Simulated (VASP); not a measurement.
Crystal: CrTe2.

```
CELL_PARAMETERS angstrom
7.62000 0.00000 0.00000
-1.90500 3.29956 0.00000
0.00000 0.00000 6.13000
ATOMIC_POSITIONS crystal
Cr 0.00000 0.00000 0.00000
Cr 0.50000 0.00000 0.00000
Te 0.16667 0.66667 0.25300
Te 0.66667 0.66667 0.25300
Te 0.33333 0.33333 0.74700
Te 0.83333 0.33333 0.74700
```

The cell was built by a generator and isn't the measured one.

Base run:

```yaml
Program: VASP 6.6.1
Functional: PBE
Potentials_or_basis: VASP PAW PBE potentials, release 64 (Cr_pv, Te)
Cutoff: 520 eV
k_mesh: 6 × 12 × 8
Occupations: fermi-dirac, width 0.05 eV
Spin: collinear spin, antiferromagnetic start
Starting_moments: "[3.0, -3.0, 0.0, 0.0, 0.0, 0.0] μB"
Hubbard_terms: Cr d U = 2 eV
```

Its results: band gap on the k mesh none (metal or under the smearing width); pressure 3.0 GPa; net moment 0.00 μB per cell; site moments Cr +3.04, -3.04; Te -0.04, +0.04 μB; largest force 0.379 eV/Å.

**Question.** The run is repeated on the same cell with these changes: spin from collinear spin, antiferromagnetic start to collinear spin, ferromagnetic start; moments at the start from [3.0, -3.0, 0.0, 0.0, 0.0, 0.0] to [3.0, 3.0, 0.0, 0.0, 0.0, 0.0]. What comes out?

**Answer.** Band gap on the k mesh none (metal or under the smearing width); pressure 2.9 GPa; net moment 5.33 μB per cell; site moments Cr +3.10; Te -0.21 μB; largest force 0.234 eV/Å.

Caveats: this functional lacks dispersion, which binds the layers, so the pressure and a relaxed spacing across them are unreliable; the U is typed as a test and isn't derived for this compound.

Of two timed runs behind this (PBE+U single point; inputs of 6 atoms), the shorter needed 29 min of wall time and the longer 46 min, on one MPI rank of Intel Xeon Platinum 8375C (Ice Lake). Launch command: `mpirun -np 1 vasp_std > vasp.out`. The hosts were shared with other jobs.
